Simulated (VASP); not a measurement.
# HfO2 (Fm-3m) in VASP: notebook

Runs on HfO2. Level: PBE+D3(BJ). Tasks: relaxation of cell and atoms, electrostatic potential.

Everything below comes from runs of VASP 6.6.1. Logs are shortened: lines on timing, memory, paths and dates and some standing lists are left out, and cuts for length are marked.

### 1 The structure

It takes space group Fm-3m (No. 225, cubic). Conventional cell: a = 5.030 Å, b = 5.030 Å, c = 5.030 Å, α = 90.00°, β = 90.00°, γ = 90.00°. Hf (site symmetry m-3m) is surrounded by 8 O at 2.18 Å. O (site symmetry -43m) has 4 Hf at 2.18 Å as nearest neighbours.

The cell was built by a generator and needn't be a form met in nature.

### 2 Relaxation of cell and atoms, PBE+D3(BJ)

INCAR reads:

```
PREC = Accurate
ENCUT = 600
EDIFF = 1E-6
ISMEAR = 0
SIGMA = 0.02
LREAL = F
LASPH = T
NELM = 120
ALGO = Normal
ISIF = 3
LWAVE = F
LCHARG = F
GGA = PE
IVDW = 12
IBRION = 2
NSW = 60
EDIFFG = -0.005
```

KPOINTS reads:

```
regular mesh
0
Gamma
  10 10 10
```

POSCAR reads:

```
HfO2
1.0
    0.0000000000      2.5150000000      2.5150000000
    2.5150000000      0.0000000000      2.5150000000
    2.5150000000      2.5150000000      0.0000000000
Hf O
1 2
Direct
    0.0000000000      0.0000000000      0.0000000000
    0.2500000000      0.2500000000      0.2500000000
    0.7500000000      0.7500000000      0.7500000000
```

Potentials or basis: VASP PAW PBE potentials, release 64 (Hf_pv, O).

Run with:

```sh
$ cat potpaw_PBE.64/Hf_pv/POTCAR potpaw_PBE.64/O/POTCAR > POTCAR
$ mpirun -np 1 vasp_std > vasp.out
```

OUTCAR:

```text
PREC = Accurate
   ENCUT = 600
   EDIFF = 1E-6
   ISMEAR = 0
   LREAL = F
   LASPH = T
   NELM = 120
   ISIF = 3
   GGA = PE
   IVDW = 12
   IBRION = 2
   NSW = 60
   EDIFFG = -0.005
 IVDW          = 12

 ion  position               nearest neighbor table
   1  0.000  0.000  0.000-   3 2.18   3 2.18   3 2.18   2 2.18   3 2.18   2 2.18   2 2.18   2 2.18

   2  0.250  0.250  0.250-   1 2.18   1 2.18   1 2.18   1 2.18
   3  0.750  0.750  0.750-   1 2.18   1 2.18   1 2.18   1 2.18

  LATTYP: Found a face centered cubic cell.
 ALAT       =     5.0300000000

  Lattice vectors:

 A1 = (   0.0000000000,   2.5150000000,   2.5150000000)
 A2 = (   2.5150000000,   0.0000000000,   2.5150000000)
 A3 = (   2.5150000000,   2.5150000000,   0.0000000000)

Analysis of symmetry for initial positions (statically):
=====================================================================
 Subroutine PRICEL returns:
 Original cell was already a primitive cell.

 Routine SETGRP: Setting up the symmetry group for a
 face centered cubic supercell.

 Subroutine GETGRP returns: Found 48 space group operations
 (whereof 48 operations were pure point group operations)
 out of a pool of 48 trial point group operations.

The static configuration has the point symmetry O_h .

Analysis of symmetry for dynamics (positions and initial velocities):
=====================================================================
 Subroutine PRICEL returns:
 Original cell was already a primitive cell.

 Routine SETGRP: Setting up the symmetry group for a
 face centered cubic supercell.

 Subroutine GETGRP returns: Found 48 space group operations
 (whereof 48 operations were pure point group operations)
 out of a pool of 48 trial point group operations.

The dynamic configuration has the point symmetry O_h .

 Subroutine INISYM returns: Found 48 space group operations
 (whereof 48 operations are pure point group operations),
 and found     1 'primitive' translations

----------------------------------------------------------------------------------------

                                     Primitive cell

  volume of cell :      31.8159

  direct lattice vectors                    reciprocal lattice vectors
     0.000000000  2.515000000  2.515000000    -0.198807157  0.198807157  0.198807157
     2.515000000  0.000000000  2.515000000     0.198807157 -0.198807157  0.198807157
     2.515000000  2.515000000  0.000000000     0.198807157  0.198807157 -0.198807157

  length of vectors
     3.556747109  3.556747109  3.556747109     0.344344097  0.344344097  0.344344097

  position of ions in fractional coordinates (direct lattice)
     0.000000000  0.000000000  0.000000000
     0.250000000  0.250000000  0.250000000
     0.750000000  0.750000000  0.750000000
[... 78 lines left out ...]
   EDIFF  = 0.1E-05   stopping-criterion for ELM
   LREAL  =      F    real-space projection
   EDIFFG = -.5E-02   stopping-criterion for IOM
   NSW    =     60    number of steps for IOM
   IBRION =      2    ionic relax: 0-MD 1-quasi-New 2-CG
   NFREE  =      1    steps in history (QN), initial steepest desc. (CG)
   ISIF   =      3    stress and relaxation
   ISYM   =      2    0-nonsym 1-usesym 2-fastsym
   POTIM  = 0.5000    time-step for ionic-motion
   TEBEG  =    0.0;   TEEND  =   0.0 temperature during run
   PSTRESS=    0.0 pullay stress
   NELECT =      22.0000    total number of electrons
   NUPDOWN=      -1.0000    fix difference up-down
   EMIN   =  10.00;   EMAX   =-10.00  energy-range for DOS
   EFERMI =   0.00;   METHOD = LEGACY
   ISMEAR =     0;   SIGMA  =   0.02  broadening in eV -4-tet -1-fermi 0-gaus
   EFERMI_NEDOS =   21; number of points for ismear=-14 and -15
   IALGO  =     38    algorithm
   IMIX   =      4    mixing-type and parameters
     AMIX     =   0.40;   BMIX     =  1.00
     AMIX_MAG =   1.60;   BMIX_MAG =  1.00
  volume/ion in A,a.u.               =      10.61        71.57
  Fermi-wavevector in a.u.,A,eV,Ry     =   1.447664  2.735688 28.514147  2.095731
  Thomas-Fermi vector in A             =   2.565593
   LORBIT       =      0    0 simple, 1 ext, 2 COOP (PROOUT), +10 PAW based schemes
   GGA     = PE    functional components
   LHFCALC =     F    Hartree Fock is set to
   AEXX    =    0.0000 exact exchange contribution
   IVDW    =    12    specifies the selected vdW correction
   LEPSILON=     F    determine dielectric tensor
   LRPA    =     F    only Hartree local field effects (RPA)
 conjugate gradient relaxation of ions
 non-spin polarized calculation
 Gauss-broadening in eV      SIGMA  =   0.02
  energy-cutoff  :      600.00
  volume of cell :       31.82
 maximum number of plane-waves:      1073
   NGX = 15   NGY = 15   NGZ = 15

--------------------------------------- Ionic step        1  -------------------------------------------

 number of electron      21.9999995 magnetization

 Free energy of the ion-electron system (eV)
  ---------------------------------------------------
  ext. energy  EPLUGINS =         0.00000000
  ---------------------------------------------------
  free energy    TOTEN  =       -30.23601328 eV

  energy without entropy =      -30.23601328  energy(sigma->0) =      -30.23601328

------------------------ aborting loop because EDIFF is reached ----------------------------------------

 Edisp (eV)   -0.73684

 E8    (eV) :    -0.3220
[... 73 lines left out ...]
--------------------------------------- Ionic step        3  -------------------------------------------

 number of electron      21.9999993 magnetization

 Free energy of the ion-electron system (eV)
  ---------------------------------------------------
  ext. energy  EPLUGINS =         0.00000000
  ---------------------------------------------------
  free energy    TOTEN  =       -30.24595193 eV

  energy without entropy =      -30.24595193  energy(sigma->0) =      -30.24595193

 E-fermi :   4.5141     XC(G=0): -11.9133

 val. band max:        4.3978908892   @ k =   0.5000   0.5000   0.0000
 cond. band min:       8.2389043120   @ k =   0.5000   0.5000   0.0000
 fundamental gap:      3.8410134228
 Fermi energy:         4.5140870267

 k-point     1 :       0.0000    0.0000    0.0000
  band No.  band energies     occupation
      1     -25.2228      2.00000
      2     -25.2228      2.00000
      3     -25.2228      2.00000
      4     -14.4214      2.00000
      5     -11.3188      2.00000
      6      -1.0310      2.00000
      7      -1.0310      2.00000
      8      -1.0310      2.00000
      9       3.7844      2.00000
     10       3.7844      2.00000
     11       3.7844      2.00000
     12       8.3144      0.00000
     13       8.3144      0.00000
     14      10.3487      0.00000
[... 401 lines left out ...]
      2     -25.3417      2.00000
      3     -25.3238      2.00000
      4     -12.7080      2.00000
      5     -12.3998      2.00000
      6      -1.1120      2.00000
      7       0.2533      2.00000
      8       0.2607      2.00000
      9       2.9330      2.00000
     10       3.2753      2.00000
     11       3.2925      2.00000
     12       8.7351      0.00000
     13       9.5411      0.00000
     14      12.2474      0.00000
     15      12.6677      0.00000

 [... further k-points ...]

------------------------ aborting loop because EDIFF is reached ----------------------------------------

 Edisp (eV)   -0.72930

 E8    (eV) :    -0.3186
[... 26 lines left out ...]
  FREE ENERGIE OF THE ION-ELECTRON SYSTEM (eV)
  ---------------------------------------------------
  free  energy   TOTEN  =       -30.9752548965 eV

  energy  without entropy=      -30.9752548965  energy(sigma->0) =      -30.97525490

 reached required accuracy - stopping structural energy minimisation
```

CONTCAR:

```text
HfO2
   1.00000000000000
    -0.0000000000000000    2.5232015702228252    2.5232015702228252
     2.5232015702228252    0.0000000000000000    2.5232015702228252
     2.5232015702228252    2.5232015702228252    0.0000000000000000
  Hf              O
     1     2
Direct
     0.0000000000000000    0.0000000000000000    0.0000000000000000
     0.2500000000000000    0.2500000000000000    0.2500000000000000
     0.7500000000000000    0.7500000000000000    0.7500000000000000

  0.00000000E+00  0.00000000E+00  0.00000000E+00
  0.00000000E+00  0.00000000E+00  0.00000000E+00
  0.00000000E+00  0.00000000E+00  0.00000000E+00
```

Run time: 36 s. Hardware: 1 thread of Intel Xeon Platinum 8488C (Sapphire Rapids), shared host; peak memory 0.19 GiB.

What came out:

- Free energy: -30.9753 eV
- Relaxed volume: 10.71 Å³/atom
- Relaxed cell: a = 3.568 Å, b = 3.568 Å, c = 3.568 Å, α = 60.00°, β = 60.00°, γ = 60.00°
- Space group after relaxing (to 0.05 Å): Fm-3m (No. 225)
- Energy gained by relaxing: 0.8 meV/atom
- Ionic steps: 3
- Pressure after relaxing: -0.1 GPa
- Band gap on the k mesh: 3.84 eV, direct
- Dispersion energy per atom: -0.243 eV

Step by step:
```csv
step,energy change (eV),largest force (eV/Å),pressure (GPa),volume (Å³)
1,0.0000,0.0000,2.55,31.82
2,0.0032,0.0000,-3.85,32.60
3,-0.0024,0.0000,-0.07,32.13
```

Final structure:
```
CELL_PARAMETERS angstrom
0.00000 2.52320 2.52320
2.52320 0.00000 2.52320
2.52320 2.52320 0.00000
ATOMIC_POSITIONS crystal
Hf 0.00000 0.00000 0.00000
O 0.25000 0.25000 0.25000
O 0.75000 0.75000 0.75000
```

Caveat: spin-orbit coupling is left out, which moves the levels of the heavy elements. A k mesh can miss the band edges.

### 3 Electrostatic potential, PBE+D3(BJ)

This run uses another cell than the first one, of 10.71 Å³/atom, 1.010 times its volume.

INCAR reads:

```
SYSTEM = HfO2
  ALGO = Normal
  EDIFF = 1E-6
  ENCUT = 520
  GGA = PE
  ISIF = 2
  ISMEAR = 0
  IVDW = 12
  LASPH = .True.
  LCHARG = .True.
  LREAL = .False.
  LVHAR = .True.
  LWAVE = .False.
  NELM = 60
  PREC = Accurate
  SIGMA = 0.02
```

KPOINTS reads:

```
k-points
0
Gamma
  10 10 10
  0 0 0
```

POSCAR reads:

```
HfO2                                    
1.0
   -0.0000000000      2.5232015702      2.5232015702
    2.5232015702      0.0000000000      2.5232015702
    2.5232015702      2.5232015702      0.0000000000
  Hf              O             
     1     2
Direct
     0.0000000000000000    0.0000000000000000    0.0000000000000000
     0.2500000000000000    0.2500000000000000    0.2500000000000000
     0.7500000000000000    0.7500000000000000    0.7500000000000000
```

Potentials or basis: VASP PAW PBE potentials, release 64 (Hf_pv, O).

Run with:

```sh
$ cat potpaw_PBE.64/Hf_pv/POTCAR potpaw_PBE.64/O/POTCAR > POTCAR
$ mpirun -np 1 vasp_std > vasp.out
```

It took 17 s on 1 thread of Intel Xeon Platinum 8488C (Sapphire Rapids), shared host; peak memory 0.18 GiB.

The run converged. Its results:

| Quantity | Value |
| --- | --- |
| Free energy | -30.9706 eV |
| Pressure | 0.2 GPa |
| Band gap on the k mesh | 3.84 eV, direct |
| Dispersion energy per atom | -0.243 eV |

Levels at points of the mesh, in eV from the valence-band top:
| k point | band 9 | band 10 | band 11 | band 12 | band 13 | band 14 |
| --- | --- | --- | --- | --- | --- | --- |
| (0.00, 0.00, 0.00) | -0.61 | -0.61 | -0.61 | 3.91 | 3.91 | 5.95 |
| (0.50, 0.00, 0.00) | -2.76 | -1.85 | -1.85 | 4.66 | 4.66 | 7.12 |
| (0.50, 0.50, 0.00) | -1.55 | -1.55 | 0.00 | 3.84 | 5.58 | 6.76 |

Caveat: spin-orbit coupling is left out, which moves the levels of the heavy elements. A k mesh can miss the band edges.
